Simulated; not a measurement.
**GeS**

```yaml
crystal:
  lattice:
    - [4.61543, 0.00000, 0.00000]
    - [-2.30771, 3.99708, 0.00000]
    - [0.00000, 0.00000, 5.58147]
  atoms:
    - { symbol: Ge, position: [0.33333, 0.66667, 0.96699] }
    - { symbol: Ge, position: [0.66667, 0.33333, 0.46699] }
    - { symbol: S, position: [0.33333, 0.66667, 0.40901] }
    - { symbol: S, position: [0.66667, 0.33333, 0.90901] }
```

Atoms are numbered in the order listed.

The structure comes from a relaxation in the same program, started in the wurtzite type, and has space group P6_3mc. Whether it is a known phase or the ground state wasn't checked.

Methods: DFT, PBE, all-electron LAPW, scalar-relativistic; DFT, PBE, PAW with the program's default frozen-core files, scalar-relativistic; DFT, PBE, all-electron PAW with datasets made for the crystal, scalar-relativistic.

For LAPW: a Γ-centred 10×10×6 k mesh, Fermi–Dirac smearing of 0.03 eV, basis error target 1 meV/atom, no spin polarisation. PAW takes a cutoff of 420 eV at this cell. The crystal-made all-electron datasets (AE datasets) take a cutoff of 200 eV at this cell. The runs share mesh, smearing and spin set-up. Values come from LAPW unless marked.

- Bader charges (from the PAW run): Ge1 +0.84, S3 -0.84 e
- Smallest direct gap on the path: 1.47 eV
- Pressure at this cell: 0.03 GPa
- Volume per atom: 25.74 Å³

Task: Band gap: what does the calculation give?

Result: 1.01 eV, indirect from H (0.333, 0.333, 0.5) to the line K (0.333, 0.333, 0)–Γ.

Task: Predict this quantity. Field gradients Vzz (crystal-made datasets).

Result: Ge1 -5.47 (η = 0.00), S3 1.19 (η = 0.00) in 10²¹ V/m².

Task: Predict this quantity. Löwdin charges (with 0.13 e of the cell spilling out of the atomic basis, so their sizes and signs hang on that basis).

Result: Ge1 0.29, S3 -0.23 e.

Cost: 3 timed runs behind this (inputs of 4 atoms) needed 48 s to 2 min of wall time each, on one thread (processor not recorded). The program was a development build.
